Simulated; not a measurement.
input.yaml

```yaml
crystal:
  lattice:
    - [-2.992610508, 2.5817404856, 1.3269435612]
    - [2.5817404856, -2.992610508, 1.3269435612]
    - [2.2650875074, 2.2650875074, -2.0794527596]
  atoms:
    - { symbol: Os, position: [0.9801404261, 0.0198595739, 0.0] }
    - { symbol: Os, position: [0.7698595739, 0.2301404261, 0.5] }
hamiltonian:
  xc: pbesol
  pseudopotentials:
    kind: paw
    paw:
      Os: "pseudopotentials/Os.paw"
basis:
  ecutwfc: 420
  fft_grid_basis: typed
kpoints:
  mp_grid: { grid: [27, 27, 19], shift: [0, 0, 0] }
magnetization:
  spin_polarized: false
scf:
  occupations: { method: fermi_dirac, width: 0.1 }
output:
  stress: true
  write_density: true
  write_potential: true
  elf: true
  volumetric_format: npy
```

and its output:

```
Warning: the record states the generating functional pbe (its physics header spells it `PBE`), which answers neither for hamiltonian.xc's functional nor for the pbesol family's — results may be inconsistent (PPs are generated against a specific XC)
Engine: dft, aarch64-unknown-linux-gnu
Pseudopotentials: kind: paw
Pseudopotential: Os, paw, valence charge 16, recommended cutoff 420 eV (normal) 
Functional definition: PBEsol
  exchange = pbesol_x
  correlation = pbesol_c
Crystal: 2 atoms, lattice volume = 28.746 Å³
Basis set: ecut = 420 eV, 569 PW (Γ)
Bands: 20, of which v1, the nominal top of the filled ones, is band 16 counted from 1 (15 counted from 0)
Symmetry: 4 space group operations
Space group: C2/c (ITA 15), of the structure as read, at distance tolerance 3.1e-5 Å
k-points: 3598 of 13851
Non-local potential: Os, projectors of the file, l = 0: 3, l = 1: 2, l = 2: 2, l = 3: 1
PAW form: soft (Blöchl's): semilocal exchange-correlation on the pseudo side does not see the compensation charge
PAW frozen core: Os, regenerated for the run's functional, and the local potential with it (the file was generated under x = pbe(κ = 0.804, μ = 0.2195149727645171), c = pbe(β = 0.06672455060314922))
PAW one-centre angular grid: Os, 590 points (default); XC on 64 Gauss nodes
Initial density: superposition of atomic densities (neutral atoms: chi_scale 0, normalization atom), corrected by the library's trained network
Initial wavefunctions: pseudopotential atomic-orbital guess
Functional: x = pbesol(κ = 0.804, μ = 0.12345679012345678), c = pbesol(β = 0.046)
SCF iter   1: F=—  HF=-22501.261897 eV  |F-HF|=—  |Δ(HF+E_count)|=         —  Δρ=1.18e-2  dr2=1.54e-2  ethr=1.77e-3  ⟨swp⟩=4.7  Hψ=288010  notcnv=0
SCF iter   2: F=—  HF=-22501.260866 eV  |F-HF|=—  |Δ(HF+E_count)|=   1.03e-3  Δρ=6.65e-3  dr2=4.82e-3  ethr=4.82e-5  ⟨swp⟩=2.0  Hψ=114813  notcnv=0
SCF iter   3: F=—  HF=-22501.260635 eV  |F-HF|=—  |Δ(HF+E_count)|=   2.31e-4  Δρ=6.09e-4  dr2=2.55e-4  ethr=1.50e-5  ⟨swp⟩=2.3  Hψ=105830  notcnv=0
SCF iter   4: F=—  HF=-22501.260573 eV  |F-HF|=—  |Δ(HF+E_count)|=   6.17e-5  Δρ=2.76e-4  dr2=3.77e-5  ethr=7.96e-7  ⟨swp⟩=2.0  Hψ=101883  notcnv=0
SCF iter   5: F=—  HF=-22501.260561 eV  |F-HF|=—  |Δ(HF+E_count)|=   1.26e-5  Δρ=6.58e-5  dr2=5.95e-7  ethr=1.18e-7  ⟨swp⟩=2.0  Hψ=100718  notcnv=0
SCF iter   6: F=-22501.260561 eV  HF=-22501.260561 eV  |F-HF|=3.21e-8  |Δ(HF+E_count)|=   1.09e-7  Δρ=1.44e-5  dr2=5.89e-8  ethr=3.13e-10  ⟨swp⟩=9.2  Hψ=486885  notcnv=0
SCF 1 converged in 6 iterations: F = -22501.260561 eV  dr2 = 5.89e-8
SCF converged after 6 iterations
Free energy (F): -22501.260561 eV
Harris-Foulkes:  -22501.260561 eV  (|F-HF|=3.21e-8)
Internal energy: -22501.222854 eV  (E = F + TS)
E sigma→0 (E₀):  -22501.241708 eV
Entropy (-TS):   -0.037706 eV (-18.853 meV/atom)
Fermi energy:    24.958478 eV
--- Per-component energies (eV) ---
  E_band       = -162.396437
  E_kinetic    = 1128.120618
  E_local      = -1780.621878  (includes V_loc(G=0)·N_el)
  E_nonlocal   = 4.323034
  E_hartree    = 739.935294
  E_xc         = -531.423857
  E_vxc        = -568.795120  (∫ρ·V_xc dr)
  E_paw        = -17760.760093  (= ΣΔE_a)
  E_vpaw       = -425.288037  (= ΣTr[D̂ρ^β])
  E_aug_tail   = -0.000140  (compensation charges beyond the density's cutoff)
  E_ewald      = -4301.291697
  E_core_change = 0.495866  (= ΣΔE_core)
  E_smearing   = -0.037706  (= −TS)
  E_closure    = 0.000000  (closes the sum)
  Σ components = -22501.260561   (vs F -22501.260561, Δ=0.00e0)
--- Stress (GPa, compression-positive) ---
       18.045371      -0.184911       0.428519
       -0.184911      18.045371       0.428519
        0.428519       0.428519      15.070871
  P = ⅓ Tr σ = 17.0539 GPa (170.539 kbar)
--- Band table (eV; the first three rows and the last of 3598) ---
  k-point 0: bands = ["-61.5725", "-61.3665", "-21.6407", "-20.9235", "-20.8030", "-20.3974", "-20.3500", "-20.3388", "14.2906", "17.2124", "18.3744", "21.0767", "21.4700", "23.0832", "23.7007", "25.0387", "25.1983", "27.0199", "28.0073", "28.2979"]
  k-point 1: bands = ["-61.5701", "-61.3668", "-21.6321", "-20.9403", "-20.7988", "-20.3986", "-20.3708", "-20.3432", "14.3832", "17.3150", "18.3773", "21.0920", "21.4629", "23.0445", "23.6954", "24.5487", "25.6585", "27.0032", "27.2358", "29.1877"]
  k-point 2: bands = ["-61.5630", "-61.3680", "-21.6068", "-20.9879", "-20.7863", "-20.4306", "-20.4023", "-20.3571", "14.6548", "17.6094", "18.3887", "21.1157", "21.4508", "22.9294", "23.6856", "23.9795", "26.1420", "26.5106", "26.9654", "30.2806"]
  k-point 3597: bands = ["-61.4368", "-61.4270", "-21.7052", "-21.6982", "-20.5669", "-20.5230", "-20.4895", "-20.4820", "17.3652", "17.3962", "20.7791", "21.1937", "22.3305", "22.3572", "24.4706", "24.7027", "25.6585", "25.9953", "27.3659", "27.4759"]
```

The PBEsol equation of state behind this (2 atoms in its input) took 92 s (wall time) on 2 threads (processor not recorded). The program was a development build.
